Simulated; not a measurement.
Level of theory: DFT PBE, scalar-relativistic, plane waves, PAW. All cells share a 420 eV cutoff and Γ-centred k meshes spaced about 0.3 Å⁻¹ or finer (0.25 for metals, 2π included). No spin polarisation.

These are static total energies at zero pressure.

Two forms of TiMo₄ were relaxed alike.

A.

Space group R-3m:H (No. 166). a = 4.458 Å, b = 4.458 Å, c = 13.736 Å, α = 90.00°, β = 90.00°, γ = 120.00°
```tsv
atom	site	symmetry	x	y	z
Ti	3a	-3m	0.0000	0.0000	0.0000
Mo	6c	3m	0.3333	0.6667	0.8705
Mo	6c	3m	0.6667	0.3333	0.9316
```

B.

Space group I4/m (No. 87). a = 7.070 Å, b = 7.070 Å, c = 3.154 Å, α = 90.00°, β = 90.00°, γ = 90.00°
| atom | site | symmetry | x | y | z |
| --- | --- | --- | --- | --- | --- |
| Ti | 2a | 4/m.. | 0.0000 | 0.0000 | 0.0000 |
| Mo | 8h | m.. | 0.1024 | 0.6970 | 0.5000 |

Question: Which arrangement of the elements on these sites is preferred, and by what margin?

Answer: A is lower, by 14 meV/atom. The two share one framework of sites and differ in which element sits where. A has Ti and Mo ordered on bcc sites, space group R-3m (No. 166), 15.8 Å³/atom and no gap on its mesh; B has Ti and Mo ordered on bcc sites, space group I4/m (No. 87), 15.8 Å³/atom and no gap. Counting all near atoms (those within 1.25 times the shortest distance at each site; a plus sign parts nearer from farther groups), A and B both have Ti 8+6, Mo 8+6. Both come from trial cells of a structure search.

The k mesh leaves some 4 meV/atom of noise in the energy of each metallic cell. Trial moments fell under 0.15 μB along the way in R-3m and I4/m; another start might hold them. With atoms moved at random, A came back. B had no clear such test and can be a saddle point.

Wall time of the runs, where recorded: PBE single point (2 runs, 5 atoms), 25 to 26 s each on one thread; PBE cell relaxation (2 runs, 5 atoms), 1.8 to 3.5 min each on one thread; PBE phonon run, 7.5 min on 3 threads. They ran on Arm Neoverse V2. Launch command of the longest: `dft run input.yaml --threads 3 --pin off --max-ram 7680MiB --backend cpu --events-out ev --progress --plain --runs-dir out`. The times give a sense of scale, and aren't a controlled comparison. The hosts were shared, so the times are rough. The program was a development build.
